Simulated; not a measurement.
**Which of these structures of FeN lies lowest?**

Level of theory: DFT, PBE, all-electron LAPW, scalar-relativistic.

Each cell is taken as listed (from a database or a relaxation; residual pressures are under 0.6 GPa and forces under 0.08 eV/Å), on meshes of about 0.2 Å⁻¹ spacing; energies are extrapolated to zero smearing, with no zero-point or thermal terms. Other structures, the observed one among them, may be missing from this set and lie lower. All runs are spin-polarised from parallel starts; other orders weren't tried.

Question: Order the structures by energy per atom, lowest first, and give the differences.
A.
```
Fe N
1.0
     0.00000    2.01490    2.01490
     2.01490    0.00000    2.01490
     2.01490    2.01490    0.00000
Fe N
1 1
Direct
  0.00000 0.00000 0.00000
  0.50000 0.50000 0.50000
```
(rocksalt type, relaxed by us; 14×14×14 mesh on the primitive cell, smearing 0.05 eV, P = -0.2 GPa, final moment 0.88 μB/atom)
B.
```
Fe N
1.0
     0.00000    2.11169    2.11169
     2.11169    0.00000    2.11169
     2.11169    2.11169    0.00000
Fe N
1 1
Direct
  0.00000 0.00000 0.00000
  0.25000 0.25000 0.25000
```
(zincblende type, relaxed by us; 13×13×13 mesh on the primitive cell, smearing 0.05 eV, P = -0.1 GPa, final moment 0.00 μB/atom)

Answer: B (0 meV/atom), A (403 meV/atom).

Of two timed runs behind this (inputs of 2 atoms), the shorter needed 82 s of wall time and the longer 1.9 min, on one thread of Arm Neoverse V1 (where recorded). Launch command: `dft run input.yaml --threads 1 --pin off --max-ram 3072MiB --backend cpu --events-out ev --progress --plain --runs-dir out`. Some hosts were shared, so the times are rough. The program was a development build.
